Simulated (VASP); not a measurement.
# SrTe16Pb15 (Im-3m) in VASP: a series of runs

One crystal, SrTe16Pb15, is run at these levels: PBEsol; tasks: relaxation of cell and atoms.

Everything below comes from runs of VASP 6.6.1. Logs are shortened: lines on timing, memory, paths and dates and some standing lists are left out, and cuts for length are marked.

**1. The crystal as given**

Symmetry: Im-3m, No. 229, cubic system. The conventional cell has a = 12.955 Å, b = 12.955 Å, c = 12.955 Å, α = 90.00°, β = 90.00°, γ = 90.00°. Te (site symmetry -3m) is surrounded by 6 Pb at 3.24 Å. Te (site symmetry 4mm) has 5 Pb at 3.24 Å and 1 Sr at 3.24 Å as nearest neighbours. Te (site symmetry -4m2) has 6 Pb at 3.24 Å as nearest neighbours. Sr (site symmetry m-3m) is surrounded by 6 Te at 3.24 Å. Around Pb (site symmetry mm2) lie 6 Te at 3.24 Å. Pb (site symmetry 4/mmm) is surrounded by 6 Te at 3.24 Å.

The cell was built by a generator and needn't be a form met in nature.

**2. Relaxation of cell and atoms, PBEsol**

Contents of INCAR:

```
  ALGO = Normal
  EDIFF = 1E-6
  EDIFFG = -0.01
  ENCUT = 600
  GGA = PS
  IBRION = 2
  ISIF = 3
  ISMEAR = 0
  KPAR = 8
  LASPH = T
  LCHARG = F
  LREAL = Auto
  LWAVE = F
  NELM = 80
  NSW = 90
  PREC = Accurate
  SIGMA = 0.03
```

Contents of KPOINTS:

```
k-points
0
Gamma
  4 4 4
```

Contents of POSCAR:

```
SrTe16Pb15
1.0
   -6.4776044100      6.4776044100     -6.4776044100
    6.4776044100      6.4776044100      6.4776044100
    6.4776044100     -6.4776044100     -6.4776044100
Te Sr Pb
16 1 15
Direct
    0.2500000000      0.5000000000      0.7500000000
    0.0000000000      0.7500000000      0.7500000000
    0.5000000000      0.5000000000      0.5000000000
    0.7500000000      0.0000000000      0.7500000000
    0.2500000000      0.7500000000      0.5000000000
    0.5000000000      0.2500000000      0.7500000000
    0.0000000000      0.0000000000      0.5000000000
    0.7500000000      0.5000000000      0.2500000000
    0.5000000000      0.7500000000      0.2500000000
    0.7500000000      0.2500000000      0.5000000000
    0.0000000000      0.5000000000      0.0000000000
    0.2500000000      0.0000000000      0.2500000000
    0.0000000000      0.2500000000      0.2500000000
    0.7500000000      0.7500000000      0.0000000000
    0.5000000000      0.0000000000      0.0000000000
    0.2500000000      0.2500000000      0.0000000000
    0.2500000000      0.0000000000      0.7500000000
    0.0000000000      0.2500000000      0.7500000000
    0.5000000000      0.0000000000      0.5000000000
    0.7500000000      0.5000000000      0.7500000000
    0.2500000000      0.2500000000      0.5000000000
    0.5000000000      0.7500000000      0.7500000000
    0.0000000000      0.5000000000      0.5000000000
    0.7500000000      0.0000000000      0.2500000000
    0.5000000000      0.2500000000      0.2500000000
    0.7500000000      0.7500000000      0.5000000000
    0.0000000000      0.0000000000      0.0000000000
    0.2500000000      0.5000000000      0.2500000000
    0.0000000000      0.7500000000      0.2500000000
    0.7500000000      0.2500000000      0.0000000000
    0.5000000000      0.5000000000      0.0000000000
    0.2500000000      0.7500000000      0.0000000000
```

Potentials or basis: VASP PAW PBE potentials, release 64 (Te, Sr_sv, Pb_d).

On the command line:

```bash
$ cat potpaw_PBE.64/Te/POTCAR potpaw_PBE.64/Sr_sv/POTCAR potpaw_PBE.64/Pb_d/POTCAR > POTCAR
$ mpirun -np 8 vasp_std > vasp.out
```

OUTCAR:

```text
EDIFF = 1E-6
   EDIFFG = -0.01
   ENCUT = 600
   GGA = PS
   IBRION = 2
   ISIF = 3
   ISMEAR = 0
   LASPH = T
   LREAL = Auto
   NELM = 80
   NSW = 90
   PREC = Accurate

 ion  position               nearest neighbor table
   1  0.250  0.500  0.750-  18 3.24  21 3.24  22 3.24  23 3.24  31 3.24  32 3.24
   2  0.000  0.750  0.750-  17 3.24  20 3.24  23 3.24  26 3.24  27 3.24  32 3.24
   3  0.500  0.500  0.500-  20 3.24  21 3.24  22 3.24  25 3.24  26 3.24  28 3.24
   4  0.750  0.000  0.750-  18 3.24  19 3.24  22 3.24  26 3.24  27 3.24  30 3.24
   5  0.250  0.750  0.500-  17 3.24  19 3.24  22 3.24  23 3.24  28 3.24  29 3.24
   6  0.500  0.250  0.750-  17 3.24  19 3.24  20 3.24  21 3.24  30 3.24  31 3.24
[... 8 lines left out ...]
  15  0.500  0.000  0.000-  17 3.24  22 3.24  24 3.24  25 3.24  30 3.24  32 3.24
  16  0.250  0.250  0.000-  17 3.24  18 3.24  25 3.24  27 3.24  28 3.24  31 3.24
  17  0.250  0.000  0.750-   2 3.24   5 3.24   6 3.24   7 3.24  15 3.24  16 3.24  18 4.58  19 4.58
                            21 4.58  22 4.58  25 4.58  27 4.58  32 4.58  29 4.58  30 4.58  31 4.58
  18  0.000  0.250  0.750-   1 3.24   4 3.24   7 3.24  10 3.24  11 3.24  16 3.24  17 4.58
  19  0.500  0.000  0.500-   4 3.24   5 3.24   6 3.24   9 3.24  10 3.24  12 3.24  17 4.58
  20  0.750  0.500  0.750-   2 3.24   3 3.24   6 3.24  10 3.24  11 3.24  14 3.24
  21  0.250  0.250  0.500-   1 3.24   3 3.24   6 3.24   7 3.24  12 3.24  13 3.24  17 4.58
  22  0.500  0.750  0.750-   1 3.24   3 3.24   4 3.24   5 3.24  14 3.24  15 3.24  17 4.58
  23  0.000  0.500  0.500-   1 3.24   2 3.24   5 3.24   8 3.24  10 3.24  13 3.24  17 4.58
  24  0.750  0.000  0.250-   7 3.24   9 3.24  10 3.24  13 3.24  14 3.24  15 3.24
  25  0.500  0.250  0.250-   3 3.24   8 3.24  10 3.24  12 3.24  15 3.24  16 3.24  17 4.58
  26  0.750  0.750  0.500-   2 3.24   3 3.24   4 3.24   7 3.24   8 3.24   9 3.24  17 4.58
  27  0.000  0.000  0.000-   2 3.24   4 3.24  12 3.24  13 3.24  14 3.24  16 3.24  17 4.58
  28  0.250  0.500  0.250-   3 3.24   5 3.24   9 3.24  11 3.24  13 3.24  16 3.24
  29  0.000  0.750  0.250-   5 3.24   7 3.24   8 3.24  11 3.24  12 3.24  14 3.24  17 4.58
  30  0.750  0.250  0.000-   4 3.24   6 3.24   8 3.24  11 3.24  13 3.24  15 3.24  17 4.58
  31  0.500  0.500  0.000-   1 3.24   6 3.24   8 3.24   9 3.24  14 3.24  16 3.24  17 4.58
  32  0.250  0.750  0.000-   1 3.24   2 3.24   9 3.24  11 3.24  12 3.24  15 3.24  17 4.58

  LATTYP: Found a body centered cubic cell.
 ALAT       =    12.9552088200

  Lattice vectors:

 A1 = (  -6.4776044100,   6.4776044100,  -6.4776044100)
 A2 = (   6.4776044100,   6.4776044100,   6.4776044100)
 A3 = (   6.4776044100,  -6.4776044100,  -6.4776044100)

Analysis of symmetry for initial positions (statically):
=====================================================================
 Subroutine PRICEL returns:
 Original cell was already a primitive cell.

 Routine SETGRP: Setting up the symmetry group for a
 body centered cubic supercell.

 Subroutine GETGRP returns: Found 48 space group operations
 (whereof  4 operations were pure point group operations)
 out of a pool of 48 trial point group operations.

The static configuration has the point symmetry C_2v.
 The point group associated with its full space group is O_h .

Analysis of symmetry for dynamics (positions and initial velocities):
=====================================================================
 Subroutine PRICEL returns:
 Original cell was already a primitive cell.

 Routine SETGRP: Setting up the symmetry group for a
 body centered cubic supercell.

 Subroutine GETGRP returns: Found 48 space group operations
 (whereof  4 operations were pure point group operations)
 out of a pool of 48 trial point group operations.

The dynamic configuration has the point symmetry C_2v.
 The point group associated with its full space group is O_h .

 Subroutine INISYM returns: Found 48 space group operations
 (whereof  4 operations are pure point group operations),
 and found     1 'primitive' translations

----------------------------------------------------------------------------------------

                                     Primitive cell

  volume of cell :    1087.1845

  direct lattice vectors                    reciprocal lattice vectors
    -6.477604410  6.477604410 -6.477604410     0.000000000  0.077189030 -0.077189030
     6.477604410  6.477604410  6.477604410     0.077189030  0.077189030  0.000000000
     6.477604410 -6.477604410 -6.477604410     0.077189030  0.000000000 -0.077189030

  length of vectors
    11.219539949 11.219539949 11.219539949     0.109161773  0.109161773  0.109161773

  position of ions in fractional coordinates (direct lattice)
     0.250000000  0.500000000  0.750000000
     0.000000000  0.750000000  0.750000000
     0.500000000  0.500000000  0.500000000
     0.750000000  0.000000000  0.750000000
     0.250000000  0.750000000  0.500000000
     0.500000000  0.250000000  0.750000000
[... 24 lines left out ...]
     0.500000000  0.500000000  0.000000000
     0.250000000  0.750000000  0.000000000

  ion indices of the primitive-cell ions
   primitive index   ion index
                 1           1
                 2           2
                 3           3
                 4           4
                 5           5
                 6           6
[... 24 lines left out ...]
                31          31
                32          32

----------------------------------------------------------------------------------------

 KPOINTS: k-points

Automatic generation of k-mesh.
 Grid dimensions read from file:
 generate k-points for:    4    4    4

 Generating k-lattice:

  Cartesian coordinates                     Fractional coordinates (reciprocal lattice)
     0.000000000  0.019297257 -0.019297257     0.250000000  0.000000000  0.000000000
     0.019297257  0.019297257  0.000000000     0.000000000  0.250000000  0.000000000
     0.019297257  0.000000000 -0.019297257     0.000000000  0.000000000  0.250000000

  Length of vectors
     0.027290443  0.027290443  0.027290443

  Shift w.r.t. Gamma in fractional coordinates (k-lattice)
     0.000000000  0.000000000  0.000000000

 Subroutine IBZKPT returns following result:
 ===========================================

 Found      8 irreducible k-points:

 Following reciprocal coordinates:
            Coordinates               Weight
  0.000000  0.000000  0.000000      1.000000
  0.250000  0.000000  0.000000     12.000000
  0.500000  0.000000  0.000000      6.000000
  0.250000  0.250000  0.000000     24.000000
  0.250000  0.250000  0.250000      2.000000
 -0.250000  0.250000  0.250000      6.000000
  0.500000  0.500000  0.250000     12.000000
  0.500000  0.500000  0.500000      1.000000
   k-points           NKPTS =      8   k-points in BZ     NKDIM =      8   number of bands    NBANDS=    189
   number of dos      NEDOS =    301   number of ions     NIONS =     32
   total plane-waves  NPLWV = 729000
   dimension x,y,z NGX =    90 NGY =   90 NGZ =   90
   dimension x,y,z NGXF=   180 NGYF=  180 NGZF=  180
   ions per type =              16   1  15
   NGX,Y,Z   is equivalent  to a cutoff of  13.34, 13.34, 13.34 a.u.
   NGXF,Y,Z  is equivalent  to a cutoff of  26.67, 26.67, 26.67 a.u.
 SYSTEM =  unknown system
   PREC   = accura    normal or accurate (medium, high low for compatibility)
   ISTART =      0    job   : 0-new  1-cont  2-samecut
   ICHARG =      2    charge: 1-file 2-atom 10-const
   ISPIN  =      1    spin polarized calculation?
   LNONCOLLINEAR =      F non collinear calculations
   LSORBIT =      F    spin-orbit coupling
   LASPH  =      T    aspherical Exc in radial PAW
   ENCUT  =  600.0 eV  44.10 Ry    6.64 a.u.  22.41 22.41 22.41*2*pi/ulx,y,z
   NELM   =     80;   NELMIN=  2; NELMDL= -5     # of ELM steps
   EDIFF  = 0.1E-05   stopping-criterion for ELM
   LREAL  =      T    real-space projection
   EDIFFG = -.1E-01   stopping-criterion for IOM
   NSW    =     90    number of steps for IOM
   IBRION =      2    ionic relax: 0-MD 1-quasi-New 2-CG
   NFREE  =      1    steps in history (QN), initial steepest desc. (CG)
   ISIF   =      3    stress and relaxation
   ISYM   =      2    0-nonsym 1-usesym 2-fastsym
   POTIM  = 0.5000    time-step for ionic-motion
   TEBEG  =    0.0;   TEEND  =   0.0 temperature during run
   PSTRESS=    0.0 pullay stress
   NELECT =     316.0000    total number of electrons
   NUPDOWN=      -1.0000    fix difference up-down
   EMIN   =  10.00;   EMAX   =-10.00  energy-range for DOS
   EFERMI =   0.00;   METHOD = LEGACY
   ISMEAR =     0;   SIGMA  =   0.03  broadening in eV -4-tet -1-fermi 0-gaus
   EFERMI_NEDOS =   21; number of points for ismear=-14 and -15
   IALGO  =     38    algorithm
   IMIX   =      4    mixing-type and parameters
     AMIX     =   0.40;   BMIX     =  1.00
     AMIX_MAG =   1.60;   BMIX_MAG =  1.00
  volume/ion in A,a.u.               =      33.97       229.27
  Fermi-wavevector in a.u.,A,eV,Ry     =   1.084433  2.049281 16.000386  1.175995
  Thomas-Fermi vector in A             =   2.220523
   LORBIT       =      0    0 simple, 1 ext, 2 COOP (PROOUT), +10 PAW based schemes
   GGA     = PS    functional components
   LHFCALC =     F    Hartree Fock is set to
   AEXX    =    0.0000 exact exchange contribution
   IVDW    =     0    specifies the selected vdW correction
   LEPSILON=     F    determine dielectric tensor
   LRPA    =     F    only Hartree local field effects (RPA)
 conjugate gradient relaxation of ions
 non-spin polarized calculation
 Gauss-broadening in eV      SIGMA  =   0.03
  energy-cutoff  :      600.00
  volume of cell :     1087.18
 maximum number of plane-waves:     36384
 NGX is ok and might be reduce to    90
   NGX = 45   NGY = 45   NGZ = 45

--------------------------------------- Ionic step        1  -------------------------------------------

 number of electron     315.9999944 magnetization

 Free energy of the ion-electron system (eV)
  ---------------------------------------------------
  ext. energy  EPLUGINS =         0.00000000
  ---------------------------------------------------
  free energy    TOTEN  =      -132.56953084 eV

  energy without entropy =     -132.56953084  energy(sigma->0) =     -132.56953084

------------------------ aborting loop because EDIFF is reached ----------------------------------------

  FORCE on cell =-STRESS in cart. coord.  units (eV):
  Direction    XX          YY          ZZ          XY          YZ          ZX
  --------------------------------------------------------------------------------------
  -------------------------------------------------------------------------------------
  Total       -3.1843602     -3.1843602     -3.1843602     -0.0000000     -0.0000000      0.0000000
  in kB       -4.6927726     -4.6927726     -4.6927726     -0.0000000     -0.0000000      0.0000000
  external PRESSURE =      -4.6927726 kB  Pullay stress =       0.0000000 kB
[... 381 lines left out ...]
  energy  without entropy=     -132.6020942956  energy(sigma->0) =     -132.60209430

--------------------------------------- Ionic step        7  -------------------------------------------

 number of electron     315.9999946 magnetization

 Free energy of the ion-electron system (eV)
  ---------------------------------------------------
  ext. energy  EPLUGINS =         0.00000000
  ---------------------------------------------------
  free energy    TOTEN  =      -132.60211113 eV

  energy without entropy =     -132.60211113  energy(sigma->0) =     -132.60211113

 E-fermi :   5.5016     XC(G=0):  -9.4489

 val. band max:        5.3391831989   @ k =   0.5000   0.5000   0.5000
 cond. band min:       6.0366804939   @ k =   0.5000   0.5000   0.5000
 fundamental gap:      0.6974972950
 Fermi energy:         5.5016094484

 k-point     1 :       0.0000    0.0000    0.0000
  band No.  band energies     occupation
      1     -29.5451      2.00000
      2     -11.6441      2.00000
      3     -11.6441      2.00000
      4     -11.6441      2.00000
      5     -11.3183      2.00000
      6     -11.3073      2.00000
[... 1373 lines left out ...]
    169       6.8267      0.00000
    170       6.8267      0.00000
 [bands above 170 left out]

------------------------ aborting loop because EDIFF is reached ----------------------------------------

  FORCE on cell =-STRESS in cart. coord.  units (eV):
  Direction    XX          YY          ZZ          XY          YZ          ZX
  --------------------------------------------------------------------------------------
  -------------------------------------------------------------------------------------
  Total       -0.0693206     -0.0693206     -0.0693206      0.0000000      0.0000000     -0.0000000
  in kB       -0.1030385     -0.1030385     -0.1030385      0.0000000      0.0000000     -0.0000000
  external PRESSURE =      -0.1030385 kB  Pullay stress =       0.0000000 kB
[... 47 lines left out ...]
  FREE ENERGIE OF THE ION-ELECTRON SYSTEM (eV)
  ---------------------------------------------------
  free  energy   TOTEN  =      -132.6021111312 eV

  energy  without entropy=     -132.6021111312  energy(sigma->0) =     -132.60211113

 reached required accuracy - stopping structural energy minimisation
```

It took 70 min on 8 MPI ranks of Intel Xeon Platinum 8375C at 2.90GHz (Ice Lake), shared host; peak memory 2.5 GiB.

Results:

- Free energy: -132.6021 eV
- Relaxed volume: 33.68 Å³/atom
- Relaxed cell: a = 11.187 Å, b = 11.187 Å, c = 11.187 Å, α = 109.47°, β = 109.47°, γ = 109.47°
- Space group after relaxing (to 0.05 Å): Im-3m (No. 229)
- Energy gained by relaxing: 1.0 meV/atom
- Ionic steps: 7
- Pressure after relaxing: 0.0 GPa
- Band gap on the k mesh: 0.70 eV, direct

Step by step:
```csv
step,energy change (eV),largest force (eV/Å),pressure (GPa),volume (Å³)
1,0.0000,0.1831,-0.47,1087.18
2,-0.0179,0.1349,0.24,1071.60
3,-0.0200,0.1359,0.07,1075.55
4,-0.0257,0.1241,0.05,1076.16
5,-0.0325,0.0135,-0.01,1078.01
6,-0.0326,0.0106,-0.01,1077.83
7,-0.0326,0.0099,-0.01,1077.89
```

Final structure:
```
Te Sr Pb
1.0
    -6.45909    6.45909   -6.45909
     6.45909    6.45909    6.45909
     6.45909   -6.45909   -6.45909
Te Sr Pb
16 1 15
Direct
  0.25000 0.50000 0.75000
  0.99742 0.74742 0.75000
  0.50000 0.50000 0.50000
  0.75000 0.00000 0.75000
  0.25000 0.74742 0.49742
  0.50258 0.25258 0.75000
  0.99742 0.00000 0.49742
  0.75000 0.50000 0.25000
  0.50000 0.75000 0.25000
  0.75000 0.25000 0.50000
  0.00000 0.50000 0.00000
  0.25000 0.00000 0.25000
  0.00000 0.25000 0.25000
  0.75000 0.75000 0.00000
  0.50258 0.00000 0.00258
  0.25000 0.25258 0.00258
  0.25000 0.00000 0.75000
  0.99992 0.25008 0.75000
  0.50008 0.00000 0.49992
  0.75000 0.50000 0.75000
  0.25000 0.25008 0.49992
  0.50008 0.74992 0.75000
  0.99992 0.49984 0.49992
  0.75000 0.00000 0.25000
  0.50008 0.25008 0.25016
  0.74984 0.74992 0.49992
  0.99992 0.00000 0.00008
  0.25000 0.50000 0.25000
  0.99992 0.74992 0.24984
  0.75016 0.25008 0.00008
  0.50008 0.50016 0.00008
  0.25000 0.74992 0.00008
```

Levels at points of the mesh, in eV from the valence-band top:
```tsv
k point	band 156	band 157	band 158	band 159	band 160	band 161
(0.00, 0.00, 0.00)	-0.42	-0.42	-0.42	1.34	1.66	1.66
(0.50, 0.00, 0.00)	-0.41	-0.38	-0.38	1.33	1.33	1.33
(0.50, 0.50, 0.50)	0.00	0.00	0.00	0.70	0.78	0.78
```

Caveat: the PAW data sets were made with another functional, which shifts forces and pressure a little; spin-orbit coupling is left out, which as a rule narrows the gap of such compounds by several tenths of an eV.

[end of part 1 of 2]
